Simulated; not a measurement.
# LaMnO3, settings compared

The input file (plane waves):

```yaml
crystal:
  lattice:
    - [4.02765527, 0.0, 0.0]
    - [0.0, 4.02765527, 0.0]
    - [0.0, 0.0, 4.02765527]
  atoms:
    - { symbol: Mn, position: [0.0, 0.0, 0.0], spin: -3.6 }
    - { symbol: O, position: [0.5, 0.0, 0.0] }
    - { symbol: O, position: [0.0, 0.5, 0.0] }
    - { symbol: O, position: [0.0, 0.0, 0.5] }
    - { symbol: La, position: [0.5, 0.5, 0.5] }
kpoints:
  mp_grid: { grid: [5, 5, 5], shift: [0, 0, 0] }
magnetization:
  spin_polarized: true
scf:
  occupations: { method: fermi_dirac }
hamiltonian:
  pseudopotentials: { kind: paw }
  xc: lda
  hubbard:
    projectors: all-electron-ortho-atomic
    sites: [{ species: Mn, l: d, u_eff: 4.84 }]
basis:
  ecutwfc: 420
output:
  forces: true
  stress: true
  eigenvalues: true
```

Launch command:

```bash
dft run input.yaml --threads 1 --pin off --max-ram 2560MiB --backend cpu --events-out ev --progress --plain --runs-dir out
```

Origin of the cell: a known structure type with other elements, at an estimated volume, so it need not be a known compound.

The smearing width isn't typed, so it takes its default of 0.1 eV.

Output of this run (shortened):

```
Mn: projections on atomic orbitals take those of the free atom [Ne] 3s2 3p6 3d5 4s2, of charge +0.00 (hamiltonian.pseudopotentials.projection_atoms); the dataset's partial waves leave at most […]
O: projections on atomic orbitals take those of the free atom [He] 2s2 2p4, of charge +0.00 (hamiltonian.pseudopotentials.projection_atoms); the dataset's partial waves leave at most 1.9e-8 o […]
La: projections on atomic orbitals take those of the free atom [Kr 4d10] 4f0 5s2 5p6 5d1 6s2, of charge +0.00 (hamiltonian.pseudopotentials.projection_atoms); the dataset's partial waves leav […]
Pseudopotentials: kind: paw
Pseudopotential: Mn, paw, valence charge 15, recommended cutoff 420 eV (normal), Mn.paw
Pseudopotential: O, paw, valence charge 6, recommended cutoff 420 eV (normal), O.paw
Pseudopotential: La, paw, valence charge 11, recommended cutoff 420 eV (normal), La.paw
Functional definition: SPW92
  exchange = slater_x
  correlation = pw_c
Crystal: 5 atoms, lattice volume = 65.337 Å³
Basis set: ecut = 420 eV, 1309 PW (Γ)
Bands: 29, of which v1, the nominal top of the filled ones, is band 22 counted from 1 (21 counted from 0)
Symmetry: 48 space group operations
[… 13 lines left out …]
Initial density: superposition of atomic densities (chi_scale 0.1, normalization cell, long waves kept (reshape's long-wave potential 0.00 eV rms))
Starting moments: Σ|m| = 3.6 μB on 1 of 5 sites
Functional: x = slater, c = lda
SCF iter   1: F=—  HF=-11586.786791 eV  Δρ=9.58e-2  dr2=8.93e0  dr2_m=1.01e0  M=-4.002 μB ∫|m|=4.278 μB
SCF iter   2: F=—  HF=-11585.449801 eV  Δρ=2.05e-2  dr2=3.55e-1  dr2_m=6.17e-2  M=-4.000 μB ∫|m|=4.369 μB
SCF iter   3: F=—  HF=-11585.569383 eV  Δρ=9.87e-3  dr2=1.33e-1  dr2_m=2.82e-3  M=-4.000 μB ∫|m|=4.393 μB
SCF iter   4: F=—  HF=-11585.698803 eV  Δρ=2.57e-3  dr2=8.73e-3  dr2_m=3.44e-4  M=-4.000 μB ∫|m|=4.399 μB
SCF iter   5: F=—  HF=-11585.742935 eV  Δρ=2.35e-3  dr2=7.22e-3  dr2_m=3.47e-4  M=-4.000 μB ∫|m|=4.402 μB
[… 2 lines left out …]
SCF iter   8: F=—  HF=-11585.787457 eV  Δρ=2.38e-4  dr2=6.85e-5  dr2_m=2.58e-6  M=-4.000 μB ∫|m|=4.419 μB
SCF iter   9: F=—  HF=-11585.787447 eV  Δρ=5.48e-5  dr2=3.78e-6  dr2_m=2.58e-7  M=-4.000 μB ∫|m|=4.420 μB
SCF iter  10: F=—  HF=-11585.787447 eV  Δρ=2.86e-5  dr2=8.06e-7  dr2_m=8.40e-8  M=-4.000 μB ∫|m|=4.420 μB
SCF iter  11: F=—  HF=-11585.787447 eV  Δρ=9.31e-6  dr2=1.36e-7  dr2_m=5.04e-9  M=-4.000 μB ∫|m|=4.420 μB
SCF iter  12: F=-11585.787447 eV  HF=-11585.787447 eV  Δρ=1.18e-6  dr2=2.28e-9  dr2_m=1.03e-10  M=-4.000 μB ∫|m|=4.420 μB
SCF 1 converged in 12 iterations: F = -11585.787447 eV  dr2 = 2.28e-9
SCF converged after 12 iterations
Magnetization: -4.0000 μB (20.0000 up, 24.0000 down)
Absolute magnetization: 4.4341 μB (∫|ρ↑−ρ↓|, with the PAW one-centre terms)
Spin contamination: 0.1618 ħ² per cell (⟨S²⟩ above its minimum at these occupations)
Per-site moments (μB) at R_I (Å): [(-3.579011, 0.830704), (0.049784, 0.830704), (0.049784, 0.830704), (0.049784, 0.830704), (-0.018269, 1.174793)]
Free energy (F): -11585.787447 eV
Harris-Foulkes:  -11585.787447 eV  (|F-HF|=1.22e-9)
Internal energy: -11585.759168 eV  (E = F + TS)
E sigma→0 (E₀):  -11585.773308 eV
Entropy (-TS):   -0.028279 eV (-5.656 meV/atom)
Fermi energy:    11.561317 eV
--- Per-component energies (eV) ---
  E_band       = -282.587408
  E_kinetic    = 1002.548861
  E_local      = -3651.159624  (includes V_loc(G=0)·N_el)
  E_nonlocal   = 499.379758
  E_hartree    = 1458.946011
  E_xc         = -465.207442
  E_vxc        = -567.803937  (∫ρ·V_xc dr)
  E_hubbard    = 1.932090  (on-site DFT+U / exact-exchange correction)
  E_vhub       = -8.475002  (the Hubbard potential's part of the band-sum identity)
  E_paw        = -6927.586239  (= ΣΔE_a)
  E_vpaw       = -474.976500  (= ΣTr[D̂ρ^β])
  E_aug_tail   = 0.007264  (compensation charges beyond the density's cutoff)
  E_ewald      = -3505.617282
  E_core_change = 0.997434  (= ΣΔE_core)
[… 5 lines left out …]
  atom   2  O     -0.000000    -0.000000    -0.000000
  atom   3  O      0.000000    -0.000000    -0.000000
  atom   4  O      0.000000     0.000000     0.000000
  atom   5  La     0.000000     0.000000     0.000000
  max |Σ_I F_I| component: 0.0 eV/Å
--- Stress (GPa, compression-positive) ---
      -19.101307      -0.000000       0.000000
        0.000000     -19.101307       0.000000
        0.000000       0.000000     -19.101307
  P = ⅓ Tr σ = -19.1013 GPa (-191.013 kbar)
Occupation matrices written to <dir>
```

The same input was run again with these changes:

1. `scf.initial_density.chi_scale` default → 0.1; `scf.algorithm` default → density_mixing
2. `hamiltonian.pseudopotentials` { kind: paw } → { kind: paw, source: jth }
3. `basis.ecutrho_ratio` default → 6; `kpoints.mp_grid.grid` [5, 5, 5] → [2, 2, 2]
4. `basis.ENCUT` default → 400; `scf.max_iter` default → 50

```json
{"run": "base", "end": "converged", "SCF iterations": "12", "P (GPa)": "-19.10", "max force component (eV/Å)": "0.000", "moment (μB)": "4.00", "ΔE(σ→0) (meV/atom)": "0"}
{"run": "1", "end": "converged", "SCF iterations": "12", "P (GPa)": "-19.10", "max force component (eV/Å)": "0.000", "moment (μB)": "4.00", "ΔE(σ→0) (meV/atom)": "0.00"}
{"run": "2", "end": "converged", "SCF iterations": "12", "P (GPa)": "-18.51", "max force component (eV/Å)": "0.000", "moment (μB)": "4.00", "ΔE(σ→0) (meV/atom)": "–"}
{"run": "3", "end": "converged", "SCF iterations": "13", "P (GPa)": "-19.23", "max force component (eV/Å)": "0.000", "moment (μB)": "4.00", "ΔE(σ→0) (meV/atom)": "6.51"}
{"run": "4", "end": "input refused", "SCF iterations": "0", "P (GPa)": "–", "max force component (eV/Å)": "–", "moment (μB)": "–", "ΔE(σ→0) (meV/atom)": "–"}
```

Energies are compared only where functional, datasets, charge and starting cell are the same.

Not properties of the system: run 3 (too coarse or loose: `kpoints.mp_grid.grid` = [2, 2, 2]).

Caveats of the base run: no spin-orbit coupling, though heavy elements are present; one start, so the magnetic state may not be the lowest; the k mesh is coarse if the cell is a metal.

Run 2: the cutoff lies below the datasets' advice.

Time of the base run: 11 s on 1 thread of Arm Neoverse N1, with other jobs on the host, peak memory 0.38 GiB, from the program's own first density.
